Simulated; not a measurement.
Property card for Zr$_{2}$GeW$_{2}$

These are results of DFT PBE, scalar-relativistic, plane waves, PAW, not measurements.

Settings: cutoff 420 eV, Γ-centred mesh 12×12×6 on the computed 5-atom cell, Gaussian smearing of 0.10 eV; no spin polarisation.

The structure is relaxed at this level of theory with its symmetry kept, and needn't be the ground state of this composition.

Space group P-3m1 (No. 164), trigonal, a = 4.633 Å, c = 7.326 Å. Around Zr lie 3 W at 2.68 Å, 3 Zr at 3.34 Å and 3 W at 3.48 Å; around Ge lie 2 W at 2.44 Å and 6 Zr at 3.77 Å; W is surrounded by 1 W at 2.44 Å, 1 Ge at 2.44 Å, 3 Zr at 2.68 Å and 3 Zr at 3.48 Å.

```json
{"Volume per atom": "27.23 Å³", "Formation energy from the elements' standard states (uncorrected)": "+1.242 eV/atom", "Kohn–Sham band gap": "none (metal)", "Density of states at the Fermi level": "6.9 states/eV per cell", "Orbital (Löwdin) character within 0.5 eV of the Fermi level": "W 5d 49 %, Zr 4d 28 %, Ge 4p 11 %", "Bader charge by site (e)": "Zr (2 in the cell) 1.01, Ge (1 in the cell) -0.43, W (2 in the cell) -0.80"}
```

Spin-orbit coupling is left out, which matters for the bands of heavy elements. Spin polarisation was left out, and a magnetic state may lie lower.

Another cell of Zr2GeW2 relaxed alike, in P4/mbm, lies 1.07 eV/atom lower, so this cell isn't the stable form at this level.

The cell was found from a structure generator's guess, not taken from experiment. Löwdin shares on free-atom orbitals overweight diffuse shells.

Wall time of the runs, where recorded: PBE single point (5 atoms), 3.3 min; PBE cell relaxation (2 runs, 5 to 10 atoms), 4.8 to 5.8 min each. They ran on one thread of Arm Neoverse V1. Launch command: `dft run input.yaml --threads 1 --pin off --max-ram 2560MiB --backend cpu --events-out ev --progress --plain --runs-dir out`. The times give a sense of scale, and aren't a controlled comparison. The hosts were shared, and the program was a development build.
